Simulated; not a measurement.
A trial form of BaGa2H2

Theory: DFT PBE, scalar-relativistic, plane waves, PAW. Cutoff 420 eV, Gaussian smearing, Γ-centred meshes. Cell and atoms relax first on a coarse mesh, the cell is then made exact in the group found at 0.06 to 0.08 Å, and last on a converged mesh; the steps can't lower the symmetry of their start. No spin polarisation.

The guess for BaGa2H2 was made by a generator: random cell by space group and Wyckoff sites (Cmm2, No. 35). The dimensions are guesses.

```cif
data_structure
_symmetry_space_group_name_H-M 'Cmm2'
_symmetry_Int_Tables_number 35
_cell_length_a 4.5720
_cell_length_b 8.7092
_cell_length_c 4.3155
_cell_angle_alpha 90.000
_cell_angle_beta 90.000
_cell_angle_gamma 90.000
_cell_volume 171.84
loop_
_atom_site_label
_atom_site_type_symbol
_atom_site_symmetry_multiplicity
_atom_site_Wyckoff_symbol
_atom_site_fract_x
_atom_site_fract_y
_atom_site_fract_z
_atom_site_occupancy
Ba1 Ba 2 a 0.00000 0.00000 0.97038 1
Ga1 Ga 4 e 0.00000 0.33251 0.03310 1
H1 H 4 d 0.39904 0.00000 0.09635 1
```

The zero of energy is the elements' standard structures at the same level (H₂ as a molecule); no fitted shifts are applied.

Problem. Where does the relaxation end?

Solution. The symmetry goes from Cmm2 (No. 35) to Cmmm (No. 65). The volume per atom grows by 15.4 %, from 17.2 to 19.8 Å³. The shortest distance goes from 0.92 Å (H–H) to 1.88 Å (Ga–H). The end is written in a standard setting, so origin, axes and order of atoms can differ from the start's. Conventional cell: a = 5.604 Å, b = 8.830 Å, c = 4.009 Å. Ba is surrounded by 4 H at 2.62 Å and 4 Ga at 3.52 Å; Ga is surrounded by 2 H at 1.88 Å, 3 Ga at 3.04–3.12 Å, 2 H at 3.35 Å and 2 Ba at 3.52 Å; around H lie 2 Ga at 1.88 Å, 1 H at 2.23 Å and 2 Ba at 2.62 Å.

```yaml
crystal:
  lattice:
    - [2.80177, -4.41524, 0.00000]
    - [2.80177, 4.41524, 0.00000]
    - [0.00000, 0.00000, 4.00859]
  atoms:
    - { symbol: Ba, position: [0.00000, 0.00000, 0.50000] }
    - { symbol: Ga, position: [0.67203, 0.32797, 0.00000] }
    - { symbol: Ga, position: [0.32797, 0.67203, 0.00000] }
    - { symbol: H, position: [0.69907, 0.69907, 0.00000] }
    - { symbol: H, position: [0.30093, 0.30093, 0.00000] }
```

Problem. How does it come out in energy, and is it a metal?

Solution. The energy over the elements is −0.14 eV/atom and the gap on the 8×8×8 mesh of the 5-atom cell is 0 eV (a metal).

The last run used Gaussian smearing of 0.10 eV. With hydrogen, zero-point motion can shift formation energies by some tens of meV/atom. Symmetry constrained the relaxation, so the result can be a saddle point. Another cell of the same search, in P-3m1, lies 0.31 eV/atom lower, so this cell isn't the stable form at this level.

Timing: 3 of the runs behind this (PBE cell relaxation; inputs of 5 atoms) took 49 s to 1.9 min of wall time each, on one thread of Arm Neoverse V2. Launch command: `dft run input.yaml --threads 1 --pin off --max-ram 2560MiB --backend cpu --events-out ev --progress --plain --runs-dir out`. The hosts were shared with other jobs. The program was a development build.
